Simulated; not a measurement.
**What strain does to Mg₂SO (ordering on wurtzite)**

An ordered 4-atom cell of Mg₂SO on the wurtzite lattice (P3m1), relaxed with r2SCAN in a PAW code. It is trigonal, P3m1 (No. 156); conventional cell a = 3.627 Å, c = 5.923 Å, 16.87 Å³ an atom. O is surrounded by 4 Mg at 1.95–2.15 Å; S is surrounded by 4 Mg at 2.33–2.45 Å; Mg is surrounded by 1 O at 1.95 Å and 3 S at 2.33 Å; Mg is surrounded by 3 O at 2.15 Å and 1 S at 2.45 Å.

The axes x, y and z are those of this cell:
```
CELL_PARAMETERS angstrom
3.62717 0.00000 0.00000
-1.81359 3.14122 0.00000
0.00000 0.00000 5.92297
ATOMIC_POSITIONS crystal
O 0.66667 0.33333 0.99986
S 0.33333 0.66667 0.49662
Mg 0.66667 0.33333 0.67017
Mg 0.33333 0.66667 0.08335
```

Unstrained: The PBE gap is direct at Γ: 1.595 eV. The r2SCAN gap is direct at Γ: 2.146 eV. The HSE06 gap is direct at Γ: 2.662 eV. Meshes: PBE 12×12×4, r2SCAN 12×12×4, HSE06 6×6×4. Strains are changes of length per length. After each strain the atoms were relaxed again with r2SCAN within the symmetry that the strain leaves, so tilts or polar shifts that break it weren't tested; points keep the names that they have in the unstrained zone. No spin polarisation. The prototype was imposed, so other structures may be more stable.

Changes of the least gap in eV (an overlap counts as a negative gap):
```tsv
strain	volume change (%)	space group	PBE	r2SCAN	HSE06	energy rise, r2SCAN (meV/atom)
isotropic -2.66 % on every length	-7.8	P3m1	+0.110	+0.113	+0.127	28.2
biaxial -5.25 % in x and y, z held	-10.2	P3m1	-0.420	-0.447	-0.431	55.3
```

Isotropic -2.66 % on every length. HSE06: the gap goes from 2.662 to 2.789 eV (+0.127 eV); with r2SCAN the top three valence levels at Γ, grouped 2+1 from the top over 1287 meV, become 2+1 over 1462 meV. Stress change with r2SCAN, compression positive: xx +7.10, yy +7.10, zz +7.90 GPa. For HSE06, dE_g/d ln V = -1.6 eV over this step.

Biaxial -5.25 % in x and y, z held. HSE06: the gap goes from 2.662 to 2.231 eV (-0.431 eV). Stress change with r2SCAN, compression positive: xx +11.19, yy +11.19, zz +7.32 GPa.

The meshes of the hybrids are coarse, so their gaps aren't converged to the digits shown.

The splittings at Γ are without spin-orbit coupling, which regroups them where it is of like size or larger.

Wall time of the runs with 4 atoms in the input: PBE single point (2 runs), 3 to 3.1 s each on 4 threads; r2SCAN single point (3 runs), 6.9 to 13 s each on 2 to 4 threads; PBE band structure, 7.5 s on 2 threads; PBE relaxation, 36 s on 2 threads; HSE06 single point (3 runs), 37 to 68 s each on 2 to 4 threads; r2SCAN relaxation, 40 s on 2 threads. The processor wasn't recorded. The times give a sense of scale, and aren't a controlled comparison. The program was a development build.
